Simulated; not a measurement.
Elements on the sites of an ideal bcc lattice, at a guessed lattice constant:

```
CELL_PARAMETERS angstrom
6.35291 0.00000 0.00000
0.00000 6.35291 0.00000
0.00000 0.00000 6.35291
ATOMIC_POSITIONS crystal
Cr 0.50000 0.00000 0.00000
Cr 0.00000 0.50000 0.00000
Cr 0.00000 0.00000 0.50000
Cr 0.00000 0.50000 0.50000
Pd 0.50000 0.00000 0.50000
Pd 0.75000 0.25000 0.25000
Pd 0.25000 0.75000 0.25000
Pd 0.75000 0.75000 0.25000
Hf 0.00000 0.00000 0.00000
Hf 0.50000 0.50000 0.00000
Hf 0.25000 0.25000 0.75000
Hf 0.50000 0.50000 0.50000
Ir 0.25000 0.25000 0.25000
Ir 0.75000 0.25000 0.75000
Ir 0.25000 0.75000 0.75000
Ir 0.75000 0.75000 0.75000
```

Cell and atoms were relaxed without symmetry on coarser meshes and computed once more. All numbers below come from an electronic-structure code, DFT PBE, scalar-relativistic, plane waves, PAW.

Settings: cutoff 420 eV, Γ-centred mesh 7×6×4 on the computed 16-atom cell, Gaussian smearing of 0.10 eV; collinear spin from starting moments 3.12 -2.86 -3.22 3.15 0 0 0 0 0 0 0 0 0 0 0 0 μB.

The relaxation ran on 2×2×2 (shifted) and then 4×4×3 k points with a smearing of 0.1 eV, from sites shaken by 0.02 Å.

Q: What does the relaxation give?

A: A volume of 16.05 Å³/atom and no gap on the mesh. It lies 0.35 eV/atom below the elements' standard states (static lattices, no corrections for gases). The atoms leave their sites by 0.10 Å (root mean square) and 0.18 Å at most, and the cell stretches by up to 21.8 % at fixed volume, so the lattice hasn't survived. One magnetic start was tried.

```
CELL_PARAMETERS angstrom
5.79276 0.09046 -0.02306
0.09027 5.72690 -0.03265
-0.02377 -0.03150 7.74466
ATOMIC_POSITIONS crystal
Cr 0.49178 0.00732 0.00885
Cr 0.00840 0.49527 0.00220
Cr 0.98723 0.99036 0.49770
Cr 0.00839 0.50221 0.49760
Pd 0.49937 0.01214 0.49587
Pd 0.75424 0.25372 0.25403
Pd 0.24929 0.75867 0.25156
Pd 0.75354 0.75030 0.25128
Hf 0.98243 0.98809 0.00985
Hf 0.51623 0.51304 0.99877
Hf 0.24674 0.22309 0.73936
Hf 0.51374 0.51970 0.49961
Ir 0.24508 0.25975 0.23830
Ir 0.76151 0.24336 0.75083
Ir 0.24323 0.73451 0.75419
Ir 0.75802 0.75528 0.75190
```

Spin-orbit coupling is left out, which matters for the bands of heavy elements.

Cost: 2 runs of about 22 core-minutes in all (earlier runs that led there not counted), on AMD EPYC 9R45 (Zen 5) (shared hosts).